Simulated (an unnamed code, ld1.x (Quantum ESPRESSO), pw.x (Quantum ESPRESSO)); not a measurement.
**What a changed setting does to a pw.x run (bcc Ti)**

Potential: norm-conserving Troullier–Martins (Kleinman–Bylander form), ld1.x (Quantum ESPRESSO) 7.5, PBE; core [Ar], reference 3d2 4s2 4p0; waves: 4s (bound): rc 2.60 bohr; 4p (bound, empty): rc 3.86 bohr; 3d (bound): rc 2.18 bohr; local part: all-electron potential smoothed inside 2.60 bohr (lloc = -1); core correction: a·sin(br)/r model core inside 1.00 bohr.

The reference run (k-mesh 14³, cutoffs 70/280 Ry, Fermi–Dirac 0.01 Ry, mixing_beta 0.4, conv_thr 1e-9, no spin) gives 1.65 GPa at 17.343 Å³/atom, where all-electron LAPW gives 0.23 GPa. This run, with its own iteration cap, changes degauss to 1e-05, a wrong or extreme entry chosen on purpose.

```
&control
  calculation='scf', prefix='x', pseudo_dir='./', outdir='./tmp', tstress=.true., disk_io='none'
/
&system
  ibrav=0, nat=1, ntyp=1, ecutwfc=70, ecutrho=280, nbnd=9,
  occupations='smearing', smearing='fd', degauss=1e-05
/
&electrons
  conv_thr=1e-09, mixing_beta=0.4, electron_maxstep=70
/
ATOMIC_SPECIES
Ti 1.0 Ti.UPF
CELL_PARAMETERS angstrom
  -1.63062743 1.63062743 1.63062743
  1.63062743 -1.63062743 1.63062743
  1.63062743 1.63062743 -1.63062743
ATOMIC_POSITIONS crystal
Ti 0.0000 0.0000 0.0000
K_POINTS automatic
14 14 14 0 0 0
```

```bash
pw.x < Ti.scf.in > Ti.scf.out
```

Question: How does the run end?

Answer: It converges in 6 iterations; the free energy moves by +73.7 meV/atom and the pressure by -0.62 GPa. With next to no smearing the run approaches the zero-width result on this mesh, which converges more slowly with k-points.

```
Message from routine setup:
     using ibrav=0 with symmetry is DISCOURAGED, use correct ibrav instead
     lattice parameter (alat)  =       5.3372  a.u.
     unit-cell volume          =     117.0364 (a.u.)^3
     number of electrons       =         4.00
     number of Kohn-Sham states=            9
     kinetic-energy cutoff     =      70.0000  Ry
     charge density cutoff     =     280.0000  Ry
     scf convergence threshold =      1.0E-09
     Exchange-correlation= PBE
     number of k points=   104  Fermi-Dirac smearing, width (Ry)=  0.0000
     iteration #  1     ecut=    70.00 Ry     beta= 0.40
     total energy              =     -19.84397466 Ry
     estimated scf accuracy    <       0.03288009 Ry
     iteration #  2     ecut=    70.00 Ry     beta= 0.40
     total energy              =     -19.84835028 Ry
     estimated scf accuracy    <       0.00077627 Ry
     iteration #  3     ecut=    70.00 Ry     beta= 0.40
     total energy              =     -19.84851069 Ry
     estimated scf accuracy    <       0.00004100 Ry
     iteration #  4     ecut=    70.00 Ry     beta= 0.40
     total energy              =     -19.84851243 Ry
     estimated scf accuracy    <       0.00000117 Ry
     iteration #  5     ecut=    70.00 Ry     beta= 0.40
     total energy              =     -19.84851272 Ry
     estimated scf accuracy    <          9.9E-09 Ry
     iteration #  6     ecut=    70.00 Ry     beta= 0.40
     the Fermi energy is     8.0620 ev
!    total energy              =     -19.84851272 Ry
     estimated scf accuracy    <          9.0E-10 Ry
     smearing contrib. (-TS)   =      -0.00000023 Ry
     The total energy is F=E-TS. E is the sum of the following terms:
     one-electron contribution =       5.77896099 Ry
     hartree contribution      =       0.21174418 Ry
     xc contribution           =     -16.39107827 Ry
     ewald contribution        =      -9.44813939 Ry
     convergence has been achieved in   6 iterations
          total   stress  (Ry/bohr**3)                   (kbar)     P=       10.24
     Message from routine punch:
     Nothing written, as per user request (disk_io='none')
```

The run took about 10 s on one core of a shared host (Neoverse-V1, 32 threads, 247 GiB, load 10).
